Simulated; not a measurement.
An input:

```yaml
crystal:
  lattice:
    - [0.0, 1.7724614484, 1.7724614484]
    - [1.7724614484, 0.0, 1.7724614484]
    - [1.7724614484, 1.7724614484, 0.0]
  atoms:
    - { symbol: Co, position: [0.0, 0.0, 0.0], spin: 1.751 }
hamiltonian:
  xc: revpbe
  pseudopotentials:
    kind: paw
    paw:
      Co: "pseudopotentials/Co.paw"
basis:
  ecutwfc: 420
  fft_grid_basis: typed
kpoints:
  mp_grid: { grid: [25, 25, 25], shift: [0, 0, 0] }
magnetization:
  spin_polarized: true
scf:
  occupations: { method: fermi_dirac, width: 0.05 }
output:
  write_density: true
  write_potential: true
  elf: true
  volumetric_format: npy
```

and its output:

```
Engine: dft, aarch64-unknown-linux-gnu
Pseudopotentials: kind: paw
Pseudopotential: Co, paw, valence charge 17, recommended cutoff 420 eV (normal) 
Functional definition: revPBE
  parameter kappa = 1.245
  parameter beta = 0.06672455060314922
  exchange = pbe_x(kappa = kappa, mu = beta*pi^2/3)
  correlation = pbe_c(beta = beta)
Crystal: 1 atoms, lattice volume = 11.137 Å³
Basis set: ecut = 420 eV, 229 PW (Γ)
Bands: 14, of which v1, the nominal top of the filled ones, is band 9 counted from 1 (8 counted from 0)
Symmetry: 48 space group operations
Space group: Fm-3m (ITA 225), of the structure as read, at distance tolerance 2.2e-5 Å
Magnetic group: BNS 225.116 (UNI 1618), of the structure as read, at distance tolerance 2.2e-5 Å
k-points: 455 of 15625
Non-local potential: Co, projectors of the file, l = 0: 3, l = 1: 2, l = 2: 3, l = 3: 1
PAW form: soft (Blöchl's): semilocal exchange-correlation on the pseudo side does not see the compensation charge
PAW frozen core: Co, regenerated for the run's functional, and the local potential with it (the file was generated under x = pbe(κ = 0.804, μ = 0.2195149727645171), c = pbe(β = 0.06672455060314922))
PAW one-centre angular grid: Co, 590 points (default); XC on 64 Gauss nodes
Initial density: superposition of atomic densities (chi_scale 0.1, normalization cell)
Starting moments: Σ|m| = 1.751 μB on 1 of 1 site
Initial wavefunctions: pseudopotential atomic-orbital guess
Functional: x = revpbe(κ = 1.245, μ = 0.2195149727645171), c = pbe(β = 0.06672455060314922)
SCF iter   1: F=—  HF=-5129.363454 eV  |F-HF|=—  |Δ(HF+E_count)|=         —  Δρ=1.21e-1 (↑1.77e-2 ↓1.21e-1)  dr2=1.21e0  dr2_m=2.82e-1  M=1.801 μB ∫|m|=1.875 μB  β_m=0.30  ethr=3.10e-3  ⟨swp⟩=5.6  Hψ=63411  notcnv=0
Mixer restart at iter 1: flushing history
SCF iter   2: F=—  HF=-5128.908203 eV  |F-HF|=—  |Δ(HF+E_count)|=   4.55e-1  Δρ=6.46e-2 (↑6.46e-2 ↓2.20e-2)  dr2=1.04e-1  dr2_m=1.83e-1  M=1.791 μB ∫|m|=1.887 μB  β_m=0.30  ethr=3.10e-3  ⟨swp⟩=2.9  Hψ=31831  notcnv=0  defer=456
SCF iter   3: F=—  HF=-5129.191675 eV  |F-HF|=—  |Δ(HF+E_count)|=   2.83e-1  Δρ=3.42e-2 (↑3.42e-2 ↓2.52e-2)  dr2=6.56e-3  dr2_m=8.80e-2  M=1.772 μB ∫|m|=1.879 μB  β_m=0.55  ethr=6.11e-4  ⟨swp⟩=2.4  Hψ=25140  notcnv=0  defer=445
SCF iter   4: F=—  HF=-5129.595619 eV  |F-HF|=—  |Δ(HF+E_count)|=   4.04e-1  Δρ=9.84e-3 (↑8.94e-3 ↓9.84e-3)  dr2=2.48e-2  dr2_m=6.13e-4  M=1.710 μB ∫|m|=1.856 μB  β_m=0.76  ethr=3.86e-5  ⟨swp⟩=2.3  Hψ=26689  notcnv=0  defer=435
SCF iter   5: F=—  HF=-5129.622862 eV  |F-HF|=—  |Δ(HF+E_count)|=   2.72e-2  Δρ=5.22e-3 (↑5.22e-3 ↓4.48e-3)  dr2=6.11e-3  dr2_m=6.83e-5  M=1.692 μB ∫|m|=1.848 μB  β_m=0.87  ethr=3.86e-5  ⟨swp⟩=2.3  Hψ=24295  notcnv=0  defer=453
SCF iter   6: F=—  HF=-5129.625855 eV  |F-HF|=—  |Δ(HF+E_count)|=   2.99e-3  Δρ=1.42e-4 (↑1.02e-4 ↓1.42e-4)  dr2=2.05e-7  dr2_m=1.41e-6  M=1.683 μB ∫|m|=1.844 μB  β_m=0.94  ethr=3.60e-5  ⟨swp⟩=2.4  Hψ=24394  notcnv=0  defer=462
SCF iter   7: F=—  HF=-5129.625861 eV  |F-HF|=—  |Δ(HF+E_count)|=   6.08e-6  Δρ=1.34e-4 (↑1.77e-5 ↓1.34e-4)  dr2=1.05e-6  dr2_m=3.85e-7  M=1.682 μB ∫|m|=1.844 μB  β_m=0.97  ethr=1.20e-9  ⟨swp⟩=3.2  Hψ=24110  notcnv=0  defer=462
SCF iter   8: F=—  HF=-5129.625861 eV  |F-HF|=—  |Δ(HF+E_count)|=   4.91e-8  Δρ=1.80e-5 (↑1.03e-5 ↓1.80e-5)  dr2=6.39e-8  dr2_m=2.35e-9  M=1.682 μB ∫|m|=1.845 μB  β_m=0.89  ethr=1.20e-9  ⟨swp⟩=2.2  Hψ=20535  notcnv=0  defer=462
SCF iter   9: F=-5129.625861 eV  HF=-5129.625861 eV  |F-HF|=2.26e-9  |Δ(HF+E_count)|=   1.91e-8  Δρ=5.89e-6 (↑4.00e-6 ↓5.89e-6)  dr2=3.07e-9  dr2_m=1.70e-10  M=1.682 μB ∫|m|=1.845 μB  ethr=3.76e-10  ⟨swp⟩=3.0  Hψ=39178  notcnv=0
SCF 1 converged in 9 iterations: F = -5129.625861 eV  dr2 = 3.07e-9
SCF converged after 9 iterations
Magnetization: 1.6825 μB (9.3412 up, 7.6588 down)
Absolute magnetization: 1.8450 μB (∫|ρ↑−ρ↓|, with the PAW one-centre terms)
Spin contamination: 0.0293 ħ² per cell (⟨S²⟩ above its minimum at these occupations)
Per-site moments (μB) at R_I (Å): [(1.7566239225791513, 1.0339885953831804)]
Free energy (F): -5129.625861 eV
Harris-Foulkes:  -5129.625861 eV  (|F-HF|=2.26e-9)
Internal energy: -5129.615700 eV  (E = F + TS)
E sigma→0 (E₀):  -5129.620780 eV
Entropy (-TS):   -0.010160 eV (-10.160 meV/atom)
Fermi energy:    18.351209 eV
--- Per-component energies (eV) ---
  E_band       = -252.254379
  E_kinetic    = 452.667639
  E_local      = -2868.933813  (includes V_loc(G=0)·N_el)
  E_nonlocal   = 453.761811
  E_hartree    = 1201.552178
  E_xc         = -158.867211
  E_vxc        = -204.755643  (∫ρ·V_xc dr)
  E_paw        = -1518.605831  (= ΣΔE_a)
  E_vpaw       = -488.095257  (= ΣTr[D̂ρ^β])
  E_aug_tail   = 0.000062  (compensation charges beyond the density's cutoff)
  E_ewald      = -2691.157581
  E_core_change = -0.032954  (= ΣΔE_core)
  E_smearing   = -0.010160  (= −TS)
  E_closure    = -0.000000  (closes the sum)
  Σ components = -5129.625861   (vs F -5129.625861, Δ=0.00e0)
--- Band table (eV; the first three rows and the last of 910) ---
  k-point 0 ↑: bands = ["-77.9908", "-41.0240", "-41.0240", "-41.0240", "9.3439", "15.5937", "15.5937", "15.5937", "16.5767", "16.5767", "40.8883", "44.9683", "44.9683", "44.9683"]
  k-point 1 ↑: bands = ["-77.9899", "-41.0286", "-41.0246", "-41.0246", "9.4067", "15.5763", "15.6091", "15.6091", "16.5701", "16.5701", "40.7588", "44.0475", "44.8369", "44.8369"]
  k-point 2 ↑: bands = ["-77.9877", "-41.0422", "-41.0265", "-41.0265", "9.5931", "15.5266", "15.6516", "15.6516", "16.5536", "16.5536", "40.1462", "42.7564", "44.5221", "44.5221"]
  k-point 454 ↓: bands = ["-75.7813", "-39.1283", "-39.1155", "-39.0316", "15.3558", "16.1369", "16.3210", "18.5326", "19.6146", "25.9978", "26.8290", "28.9825", "30.1123", "47.2315"]
```

Cost: the run behind this took 9.5 s (wall time) on 2 threads (processor not recorded). The program was a development build.
